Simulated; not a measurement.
Computed with an electronic-structure code, DFT PBE, scalar-relativistic, plane waves, PAW. Settings: cutoff 420 eV, Γ-centred meshes spaced at most about 0.3 Å⁻¹, and about 0.25 Å⁻¹ or finer for metals (2π included), Gaussian smearing. No spin polarisation.

All energies are static (0 K, no zero-point motion).

Compare these two cells of HfPb₃, each relaxed at this level.

A.

```
Hf Pb
1.0
     4.79613    0.00000    0.00000
     0.00000    4.79613    0.00000
     0.00000    0.00000    4.79613
Hf Pb
1 3
Direct
  0.00000 0.00000 0.00000
  0.00000 0.50000 0.50000
  0.50000 0.00000 0.50000
  0.50000 0.50000 0.00000
```

B.

```
Hf Pb
1.0
    -3.13163    3.13163    3.13163
     3.13163   -3.13163    3.13163
     3.13163    3.13163   -3.13163
Hf Pb
1 3
Cartesian
  0.0000 0.0000 0.0000
  3.1316 0.0000 0.0000
  0.0000 3.1316 0.0000
  0.0000 0.0000 3.1316
```

Question: Which is lower in energy, and by how much?

Answer: A is lower, by 156 meV/atom. A has the Cu3Au (L1_2) type, space group Pm-3m (No. 221), 27.6 Å³/atom and no gap on its mesh; B has space group Im-3m (No. 229), 30.7 Å³/atom and no gap. Counting all near atoms (those within 1.25 times the shortest distance at each site), A has Hf 12, Pb 12 and B has Hf 6, Pb 6. The denser one is the lower, and pressure would at first widen the difference. Even the lower one lies +0.27 eV/atom against the reference forms of the elements (uncorrected), so neither is stable at this level. In A, Hf is surrounded by 12 Pb at 3.39 Å; Pb is surrounded by 4 Hf at 3.39 Å and 8 Pb at 3.39 Å. In B, Hf is surrounded by 6 Pb at 3.13 Å; around Pb lie 2 Hf at 3.13 Å and 4 Pb at 3.13 Å. Both come from invented guesses.

These runs have no spin–orbit coupling, which can matter for Hf and Pb. Cells relaxed within their symmetry can be saddle points.
